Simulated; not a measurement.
A crystal relaxed with r2SCAN in a PAW code has space group Imm2 (No. 44) and a = 4.209 Å, b = 12.637 Å, c = 5.971 Å.

```json
{"atom": "Ga", "site": "2a", "x": "0.0000", "y": "0.0000", "z": "0.0015"}
{"atom": "Xx", "site": "2b", "x": "0.5000", "y": "0.0000", "z": "0.7750"}
{"atom": "In", "site": "4d", "x": "0.5000", "y": "0.1640", "z": "0.5000"}
{"atom": "Xx", "site": "4d", "x": "0.0000", "y": "0.1592", "z": "0.2367"}
```

With r2SCAN the gap is 0.24 eV and direct, at Γ. The HSE06 gap is direct at Γ: 0.56 eV. Meshes: r2SCAN 8×8×8, HSE06 4×4×4.

Question: Which element is Xx?
A. N
B. As
C. P
D. Sb

Answer: B. Xx is As: In2GaAs3 as one 6-atom ordering (Imm2) on the zincblende lattice. Ga has 4 As at 2.45–2.50 Å; As has 2 Ga at 2.50 Å and 2 In at 2.64 Å; In has 4 As at 2.63–2.64 Å; As has 1 Ga at 2.45 Å and 3 In at 2.63–2.64 Å.

All values are calculated for a non-magnetic cell, which may be hypothetical.

No spin-orbit coupling is included; it can move band edges with weight on the heavy atoms by tenths of an eV.

Time and hardware: 5 timed runs behind this (inputs of 6 atoms) took 18 s to 3 min of wall time each (median 58 s), on 4 threads of Intel Xeon Platinum 8488C (Sapphire Rapids). Among them: r2SCAN single point, 22 s; HSE06 single point, 3 min. This isn't a like-for-like benchmark. The hosts were shared, and the program was a development build.
